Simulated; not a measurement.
Relaxing osmium (omega (AlB2-type))

Method: DFT, RPBE, plane waves (420 eV) with PAW, scalar-relativistic. (PAW data from PBE, frozen cores regenerated.)

k-point mesh 9×9×12, Fermi-Dirac smearing 0.1 eV, no spin polarisation. Cell and atoms relax.

Starting structure:

```yaml
crystal:
  lattice:
    - [4.2920416892, 0.0, 0.0]
    - [-2.1460208446, 3.717017137, 0.0]
    - [0.0, 0.0, 2.6310215555]
  atoms:
    - { symbol: Os, position: [0.0, 0.0, 0.0] }
    - { symbol: Os, position: [0.3333333333, 0.6666666667, 0.5] }
    - { symbol: Os, position: [0.6666666667, 0.3333333333, 0.5] }
hamiltonian:
  xc: rpbe
  pseudopotentials:
    kind: paw
    paw:
      Os: "pseudopotentials/Os.paw"
basis:
  ecutwfc: 420
  fft_grid_basis: typed
kpoints:
  mp_grid: { grid: [9, 9, 12], shift: [0, 0, 0] }
magnetization:
  spin_polarized: false
scf:
  occupations: { method: fermi_dirac, width: 0.1 }
relax:
  max_steps: 60
  f_tol: 0.01
  cell: {}
```

Problem. What cell does the relaxation end in?

Solution. P6/mmm with a = 4.338 Å, c = 2.732 Å (c/a = 0.630); 14.84 Å³ per atom against 13.99 at the start (6.1 %).

Problem. How much energy does the relaxation gain?

Solution. 69.3 meV per atom.

Time and hardware: the RPBE relaxation behind this (3 atoms in its input) took 19 s on 2 threads of Arm Neoverse V1. The host was shared with other jobs. The program was a development build.
